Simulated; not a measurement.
Computed with DFT PBE, scalar-relativistic, plane waves, PAW. All cells share a 420 eV cutoff and Γ-centred k meshes spaced at most about 0.3 Å⁻¹ (2π included). No spin polarisation.

Temperature and zero-point effects are left out.

Question: Which of these relaxed structures of Cs3InO2 is the lowest in energy?
A.

```
CELL_PARAMETERS angstrom
5.57725 0.00000 0.00000
0.00000 5.57725 0.00000
0.00000 0.00000 6.88796
ATOMIC_POSITIONS crystal
Cs 0.50000 0.50000 0.14608
Cs 0.00000 0.50000 0.67918
Cs 0.50000 0.00000 0.67918
In 0.00000 0.00000 0.22637
O 0.50000 0.50000 0.51632
O 0.00000 0.00000 0.93750
```

B.

```
CELL_PARAMETERS angstrom
7.32111 0.00000 0.00000
0.00000 6.95978 0.00000
-0.03256 0.00000 8.31301
ATOMIC_POSITIONS crystal
Cs 0.12031 0.50000 0.38209
Cs 0.26605 0.00000 0.14319
Cs 0.56891 0.50000 0.14552
Cs 0.71190 0.00000 0.38676
Cs 0.55790 0.50000 0.62475
Cs 0.27193 0.00000 0.62204
In 0.02721 0.50000 0.91206
In 0.80447 0.00000 0.91548
O 0.91846 0.74978 0.03568
O 0.91846 0.25022 0.03568
O 0.41695 0.24998 0.39846
O 0.41695 0.75003 0.39846
```

Answer: B. The other, A, lies 108 meV/atom higher. Forms: B Pm; A P4mm. Counting O atoms around Cs and In (those within 1.25 times the shortest such distance or 1.15 times the sum of covalent radii; a plus sign parts nearer from farther groups; a slash parts the counts of unlike sites): B has Cs 2/2+2/4, In 2; A has Cs 1/2+2, In 1. Origin: A, invented; B, invented, then shaken at random and relaxed again.

Cells relaxed within their symmetry can be saddle points. Some candidate types were left out of the draw beforehand, so a known form may be missing.
